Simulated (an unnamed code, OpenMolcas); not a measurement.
# A small benchmark: dipole moment

8 molecules with oxygen; the dipole moment in D, computed less measured. Shapes, held fixed at every level: PBE0-D4/def2-TZVP. No vibrational averaging. Dipoles are compared by magnitude; molecules under 1 D, whose direction can flip, are left out. Programs: unnamed code, OpenMolcas 26.06. Measured values: NIST CCCBDB.

Levels: A = HF/3-21G; B = B3LYP/6-31G* (spherical functions); C = B3LYP-D4/def2-TZVPP; D = wB97M-V/def2-TZVPP.

| molecule | measured | A | B | C | D |
| --- | --- | --- | --- | --- | --- |
| H2O (water) | 1.85 | +0.58 | +0.22 | +0.09 | +0.09 |
| C2H2O (ethenone) | 1.42 | +0.31 | -0.02 | +0.03 | -0.02 |
| SO2F2 (SMILES O=S(=O)(F)F) | 1.12 | -0.06 | +0.06 | +0.01 | +0.04 |
| C2H4O (SMILES C1CO1) | 1.89 | +0.72 | +0.01 | -0.02 | -0.01 |
| C2H4O (acetaldehyde) | 2.69 | +0.27 | -0.08 | +0.11 | +0.11 |
| C2H6O (dimethyl ether) | 1.30 | +0.47 | -0.06 | -0.09 | -0.08 |
| C3H6O (propylene oxide) | 2.01 | +0.57 | -0.08 | -0.09 | -0.08 |
| C3H6O (acetone) | 2.88 | +0.24 | -0.09 | +0.11 | +0.11 |

**Question.** Sum up the errors.

**Answer.** 
| level | kind | mean error | mean absolute error | worst case |
| --- | --- | --- | --- | --- |
| HF/3-21G | Hartree–Fock | +0.387 | 0.402 | C2H4O (oxirane) |
| B3LYP/6-31G* (spherical functions) | global hybrid | -0.005 | 0.077 | H2O |
| B3LYP-D4/def2-TZVPP | global hybrid | +0.019 | 0.069 | C2H4O (acetaldehyde) |
| wB97M-V/def2-TZVPP | range-separated hybrid | +0.020 | 0.068 | C2H4O (acetaldehyde) |

On this set wB97M-V/def2-TZVPP has the smallest mean absolute error and HF/3-21G the largest. HF/3-21G is too high in 7 of 8. The levels differ in basis as well as in method. The smallest two are near a tie. The set is small.

Run times, on various AMD EPYC, Arm Neoverse and Intel Xeon processors (where recorded), for example: B3LYP-D4/def2-TZVPP single point in the unnamed code (7 runs, 5 to 10 atoms), 1 to 7 s each on 2 to 4 threads; PBE0-D4/def2-TZVP vibrational analysis in the unnamed code (8 runs, 3 to 10 atoms), 0.8 s to 3.2 min each on 2 to 4 threads. The times give a sense of scale, and aren't a controlled comparison. Some hosts were shared, so the times are rough. The unnamed code was a development build.
